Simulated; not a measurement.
## Relaxing beryllium (omega (AlB2-type))

Level of theory: DFT, PBEsol, plane waves (420 eV) with PAW, scalar-relativistic. (PAW data from PBE, frozen cores regenerated.)

k-point mesh 10×10×14, Fermi-Dirac smearing 0.1 eV, no spin polarisation. Cell and atoms relax.

Starting structure:

```yaml
crystal:
  lattice:
    - [3.5790237631, 0.0, 0.0]
    - [-1.7895118815, 3.0995254996, 0.0]
    - [0.0, 0.0, 2.1939415668]
  atoms:
    - { symbol: Be, position: [0.0, 0.0, 0.0] }
    - { symbol: Be, position: [0.3333333333, 0.6666666667, 0.5] }
    - { symbol: Be, position: [0.6666666667, 0.3333333333, 0.5] }
hamiltonian:
  xc: pbesol
  pseudopotentials:
    kind: paw
    paw:
      Be: "pseudopotentials/Be.paw"
basis:
  ecutwfc: 420
  fft_grid_basis: typed
kpoints:
  mp_grid: { grid: [10, 10, 14], shift: [0, 0, 0] }
magnetization:
  spin_polarized: false
scf:
  occupations: { method: fermi_dirac, width: 0.1 }
relax:
  max_steps: 60
  f_tol: 0.01
  cell: {}
```

Q: What cell does the relaxation end in?

A: P6/mmm with a = 3.561 Å, c = 2.183 Å (c/a = 0.613); 7.99 Å³ per atom against 8.11 at the start (-1.5 %).

Q: How much energy does the relaxation gain?

A: 0.7 meV per atom.

Path of the relaxation (the plane waves are chosen anew near the end, which can shift the energy a little):

| step | E − E(final) (meV/atom) | V (Å³/atom) | P (GPa) | max force (eV/Å) |
| --- | --- | --- | --- | --- |
| 0 | 0.66 | 8.113 | -1.71 | 0.000 |
| 1 | 0.12 | 8.045 | -0.75 | 0.000 |
| 2 | -0.02 | 7.990 | 0.02 | 0.000 |
| 3 | -0.02 | 7.992 | 0.00 | 0.000 |
| 4 | 0.00 | 7.992 | 0.00 | 0.000 |

Time and hardware: the PBEsol relaxation behind this (3 atoms in its input) needed 3.5 s (wall time) on 2 threads of Arm Neoverse V1. The host was shared, and the program was a development build.
